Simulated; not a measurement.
Theory: DFT PBE, scalar-relativistic, plane waves, PAW. Settings: cutoff 420 eV, Γ-centred meshes spaced at most about 0.3 Å⁻¹, and about 0.25 Å⁻¹ or finer for metals (2π included), Gaussian smearing. No spin polarisation.

All energies are static (0 K, no zero-point motion).

Compare these two cells of Hf₂SnTe₂, each relaxed at this level.

A.

```yaml
crystal:
  lattice:
    - [5.43389, 0.00000, 0.00000]
    - [-2.71694, 4.70588, 0.00000]
    - [0.00000, 0.00000, 5.66711]
  atoms:
    - { symbol: Hf, position: [0.33333, 0.66667, 0.50000] }
    - { symbol: Hf, position: [0.66667, 0.33333, 0.50000] }
    - { symbol: Sn, position: [0.00000, 0.00000, 0.50000] }
    - { symbol: Te, position: [0.33333, 0.66667, 0.00000] }
    - { symbol: Te, position: [0.66667, 0.33333, 0.00000] }
```

B.

```yaml
crystal:
  lattice:
    - [2.63915, 1.52371, 5.09473]
    - [-2.63915, 1.52371, 5.09473]
    - [0.00000, -3.04742, 5.09473]
  atoms:
    - { symbol: Hf, position: [0.00649, 0.00649, 0.00649] }
    - { symbol: Hf, position: [0.62017, 0.62017, 0.62017] }
    - { symbol: Sn, position: [0.41871, 0.41871, 0.41871] }
    - { symbol: Te, position: [0.80618, 0.80618, 0.80618] }
    - { symbol: Te, position: [0.22260, 0.22260, 0.22260] }
```

Question: Which is lower in energy, and by how much?

Answer: They are level within the accuracy (6 meV/atom apart, with B the lower in these runs). A has space group P6/mmm (No. 191), 29.0 Å³/atom and no gap on its mesh; B has space group R3m (No. 160), 24.6 Å³/atom and no gap. Counting Te atoms around Hf and Sn (those within 1.25 times the shortest such distance or 1.15 times the sum of covalent radii; a plus sign parts nearer from farther groups; the shortest distance is added where it is long for a bond; a slash parts the counts of unlike sites), A has Hf 2, Sn 12 from 4.2 Å and B has Hf 1+3/8, Sn 4+3. Even the lower one lies +0.16 eV/atom against the reference forms of the elements (uncorrected), so neither is stable at this level. In A, Hf is surrounded by 2 Te at 2.83 Å, 3 Hf at 3.14 Å and 3 Sn at 3.14 Å; Sn is surrounded by 6 Hf at 3.14 Å; around Te lie 2 Hf at 2.83 Å and 3 Te at 3.14 Å. In B, Hf on its first site has 1 Te at 3.06 Å, 3 Hf at 3.15 Å, 3 Sn at 3.28 Å, 1 Te at 3.30 Å and 6 Te at 3.54–3.66 Å; Sn has 4 Te at 3.00–3.16 Å, 1 Hf at 3.08 Å, 3 Hf at 3.28 Å, 3 Hf at 3.65 Å and 3 Te at 3.70 Å; around Te on its first site lie 1 Hf at 2.84 Å, 1 Hf at 3.06 Å, 3 Sn at 3.16 Å, 3 Te at 3.30 Å and 6 Hf at 3.66–3.79 Å; 2 more sites not described. Both come from invented guesses. The lowest form computed isn't among them: it has space group I4/mmm (No. 139), 27.9 Å³/atom and lies 241 meV/atom below the best shown.

For metals, differences of a few meV/atom aren't resolved. Spin–orbit coupling, which can matter for Hf and Te, is left out. Cells relaxed within their symmetry can be saddle points. Some candidate types were left out of the draw beforehand, so a known form may be missing.
